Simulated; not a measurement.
Level of theory: DFT PBE, scalar-relativistic, plane waves, PAW. Settings: cutoff 420 eV, Γ-centred meshes spaced at most about 0.3 Å⁻¹, and about 0.25 Å⁻¹ or finer for metals (2π included), Gaussian smearing. No spin polarisation.

Temperature and zero-point effects are left out.

Question: Which of these relaxed structures of BSe is the lowest in energy?
1.

```cif
data_structure
_symmetry_space_group_name_H-M 'P6_3/mmc'
_symmetry_Int_Tables_number 194
_cell_length_a 3.2809
_cell_length_b 3.2809
_cell_length_c 5.7533
_cell_angle_alpha 90.000
_cell_angle_beta 90.000
_cell_angle_gamma 120.000
_cell_volume 53.63
loop_
_atom_site_label
_atom_site_type_symbol
_atom_site_symmetry_multiplicity
_atom_site_Wyckoff_symbol
_atom_site_fract_x
_atom_site_fract_y
_atom_site_fract_z
_atom_site_occupancy
B1 B 2 a 0.00000 0.00000 0.00000 1
Se1 Se 2 c 0.33333 0.66667 0.25000 1
```

2.

```cif
data_structure
_symmetry_space_group_name_H-M 'F-43m'
_symmetry_Int_Tables_number 216
_cell_length_a 4.9821
_cell_length_b 4.9821
_cell_length_c 4.9821
_cell_angle_alpha 90.000
_cell_angle_beta 90.000
_cell_angle_gamma 90.000
_cell_volume 123.66
loop_
_atom_site_label
_atom_site_type_symbol
_atom_site_symmetry_multiplicity
_atom_site_Wyckoff_symbol
_atom_site_fract_x
_atom_site_fract_y
_atom_site_fract_z
_atom_site_occupancy
B1 B 4 c 0.25000 0.25000 0.25000 1
Se1 Se 4 a 0.00000 0.00000 0.00000 1
```

3.

```cif
data_structure
_symmetry_space_group_name_H-M 'P6_3/mmc'
_symmetry_Int_Tables_number 194
_cell_length_a 3.3028
_cell_length_b 3.3028
_cell_length_c 11.1965
_cell_angle_alpha 90.000
_cell_angle_beta 90.000
_cell_angle_gamma 120.000
_cell_volume 105.78
loop_
_atom_site_label
_atom_site_type_symbol
_atom_site_symmetry_multiplicity
_atom_site_Wyckoff_symbol
_atom_site_fract_x
_atom_site_fract_y
_atom_site_fract_z
_atom_site_occupancy
B1 B 4 f 0.66667 0.33333 0.11907 1
Se1 Se 2 a 0.00000 0.00000 0.00000 1
Se2 Se 2 c 0.33333 0.66667 0.25000 1
```

Answer: 2. The next of these, cell 3, lies 64 meV/atom higher. Forms: cell 2 zinc blende type, F-43m; cell 3 P6_3/mmc; cell 1 nickel arsenide type, P6_3/mmc. Counting Se atoms around B (those within 1.25 times the shortest such distance or 1.15 times the sum of covalent radii): cell 2 has B 4; cell 3 has B 6; cell 1 has B 6. All come from invented guesses. The lowest form computed isn't among them: it has space group P6_3mc (No. 186), 16.8 Å³/atom and lies 228 meV/atom below the best shown. Even the lowest of the cells shown lies +0.93 eV/atom against the elements.

In F-43m an odd number of electrons in the primitive cell allows no gap without spin; a larger cell or a magnetic state could open one. Cells relaxed within their symmetry can be saddle points. Some candidate types were left out of the draw beforehand, so a known form may be missing.
